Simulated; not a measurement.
Structure search for Ga₂Ge₂Se₃

The calculation used DFT PBE, scalar-relativistic, plane waves, PAW. Settings: cutoff 420 eV, Γ-centred meshes spaced at most about 0.3 Å⁻¹, and about 0.25 Å⁻¹ or finer for metals (2π included), Gaussian smearing. No spin polarisation.

The zero of energy is the elements' standard structures at the same level; no fitted shifts are applied.

Temperature and zero-point effects are left out. The comparison covers the computed candidates alone. For metals, differences of a few meV/atom aren't resolved. No dispersion correction is applied, so the spacing and binding between layers, chains or molecules are poorly described (P3m1), and this can change margins and order among such cells. Kohn–Sham gaps at this level usually fall short of measured ones. The reference form of Se is held partly by dispersion forces, which this level lacks.

Invented guesses were relaxed alike, and ends that match in structure were merged. ΔE counts from the first row. Coordination counts Ge or Se atoms around Ga (for each partner element, those within 1.25 times its shortest distance or 1.15 times the sum of covalent radii, where it is the nearest in units of that sum or under 1.3; a plus sign parts groups by distance over the sum of covalent radii; a slash parts the counts of unlike sites).

```json
{"#": "1", "reached from": "a cell proposed by chemical analogy", "type and space group": "P3m1 (No. 156)", "atoms": "7", "Å³/atom": "26.0", "coordination": "Ga 4/6", "ΔE (meV/atom)": "0", "gap on mesh (eV)": "0.00"}
{"#": "2", "reached from": "a cell proposed by chemical analogy", "type and space group": "R-3m (No. 166)", "atoms": "7", "Å³/atom": "23.6", "coordination": "Ga 3+3", "ΔE (meV/atom)": "23", "gap on mesh (eV)": "0.00"}
{"#": "3", "reached from": "Er2Al3Si2 type (C2/m)", "type and space group": "C2/m (No. 12)", "atoms": "7", "Å³/atom": "23.8", "coordination": "Ga 7", "ΔE (meV/atom)": "24", "gap on mesh (eV)": "0.00"}
{"#": "4", "reached from": "a cell proposed by chemical analogy", "type and space group": "I2_13 (No. 199)", "atoms": "14", "Å³/atom": "23.8", "coordination": "Ga 3+3", "ΔE (meV/atom)": "133", "gap on mesh (eV)": "0.10"}
```

The lowest: Space group P3m1 (No. 156), trigonal, a = 3.921 Å, c = 13.685 Å. Around Ga on its first site lie 4 Se at 2.38–2.52 Å; Ga on its second site is surrounded by 3 Se at 2.58 Å and 3 Se at 2.75 Å; Ge on its first site has 3 Ge at 2.39 Å; around Ge on its second site lie 3 Ge at 2.39 Å; around Se on its first site lie 3 Ga at 2.52 Å; 2 more sites not described. Its energy over the elements is −0.22 eV/atom. Whether it is stable depends on the other phases of the system, which aren't compared here. An observed structure of this formula, if there is one, may be missing.

```cif
data_structure
_symmetry_space_group_name_H-M 'P 1'
_symmetry_Int_Tables_number 1
_cell_length_a 3.9215
_cell_length_b 3.9215
_cell_length_c 13.6855
_cell_angle_alpha 90.000
_cell_angle_beta 90.000
_cell_angle_gamma 120.000
_cell_volume 182.26
loop_
_atom_site_label
_atom_site_type_symbol
_atom_site_fract_x
_atom_site_fract_y
_atom_site_fract_z
_atom_site_occupancy
Ga1 Ga 0.33333 0.66667 0.40028 1
Ga2 Ga 0.00000 0.00000 0.11282 1
Ge1 Ge 0.00000 0.00000 0.73587 1
Ge2 Ge 0.33333 0.66667 0.79200 1
Se1 Se 0.66667 0.33333 0.48072 1
Se2 Se 0.33333 0.66667 0.22653 1
Se3 Se 0.66667 0.33333 0.02179 1
```

The second: Space group R-3m (No. 166), trigonal, a = 3.986 Å, c = 35.991 Å. Ga has 3 Se at 2.78 Å and 3 Se at 3.16 Å; Ge has 3 Se at 2.64 Å and 3 Ge at 3.03 Å; around Se on a site of symmetry -3m lie 6 Ga at 2.78 Å; Se on a site of symmetry 3m is surrounded by 3 Ge at 2.64 Å and 3 Ga at 3.16 Å. Counting Ge or Se atoms around Ga, the first has Ga 4/6 and the second has Ga 3+3. The first holds Ge–Ge nets (shortest 2.39 Å); in the second the shortest Ge–Ge distance is 3.03 Å. Cells relaxed within their symmetry can be saddle points. Some types were kept out of the candidates beforehand, so the set may lack a known form.
